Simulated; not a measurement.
Level of theory: DFT PBE, scalar-relativistic, plane waves, PAW. Settings: cutoff 420 eV, Γ-centred meshes spaced at most about 0.3 Å⁻¹ (2π included), Gaussian smearing. No spin polarisation.

The zero of energy is the elements' standard structures at the same level (N₂ as a molecule); no fitted shifts are applied.

Temperature and zero-point effects are left out. Only the structures computed here compete, so a lower one can exist. Kohn–Sham gaps at this level usually fall short of measured ones.

A search for ScAl₂N₃ gave 8 distinct relaxed structures. Coordination counts N atoms around Al and Sc (those within 1.25 times the shortest such distance or 1.15 times the sum of covalent radii, 1.27 where that leaves under three; a plus sign parts nearer from farther groups). Cells relaxed within their symmetry can be saddle points.

Q: What is the best candidate for ScAl₂N₃?

A: The one with Sc and Al ordered on wurtzite sites, space group Cmc2_1 (No. 36), reached from: Sc and Al ordered on wurtzite sites. It has a = 9.876 Å, b = 5.680 Å, c = 5.023 Å, 11.7 Å³/atom, a gap of 2.99 eV on the mesh. Around Sc lie 4 N at 2.10–2.17 Å, 1 N at 2.86 Å, 8 Al at 3.09–3.25 Å and 2 Sc at 3.22 Å; around Al lie 4 N at 1.90–1.93 Å, 4 Sc at 3.09–3.25 Å, 6 Al at 3.11–3.24 Å and 1 N at 3.12 Å; N on a site of symmetry 1 has 3 Al at 1.90 Å and 1 Sc at 2.10 Å; around N on a site of symmetry m lie 2 Al at 1.93 Å and 2 Sc at 2.12–2.17 Å. Its energy over the elements is −1.437 eV/atom. A negative formation energy is needed for stability but isn't enough: competing phases decide. An observed structure of this formula, if there is one, may be missing.

```xyz
12
Lattice="4.9381 -2.8398 0.0000 4.9381 2.8398 0.0000 0.0000 0.0000 5.0230" Properties=species:S:1:pos:R:3 pbc="T T T"
Sc    4.9381   -1.0093    0.1074
Sc    4.9381    1.0093    2.6189
Al    1.6909    0.9343    2.5370
Al    8.1852   -0.9343    0.0256
Al    8.1852    0.9343    2.5370
Al    1.6909   -0.9343    0.0256
N     1.7870    0.8608    0.6361
N     8.0892   -0.8608    3.1476
N     4.9381   -1.0844    2.9644
N     4.9381    1.0844    0.4529
N     8.0892    0.8608    0.6361
N     1.7870   -0.8608    3.1476
```

Q: How much higher is the I4/mmm structure with 9.6 Å³/atom and coordination Sc 6, Al 6 (reached from: Sc and Al ordered on rock salt sites)?

A: 129 meV/atom. Its gap on the mesh is 0.73 eV.

Q: How much higher is the P3m1 structure with 11.5 Å³/atom and coordination Sc 3+3, Al 4 (reached from: a cell proposed by chemical analogy)?

A: 122 meV/atom. Its gap on the mesh is 3.26 eV.
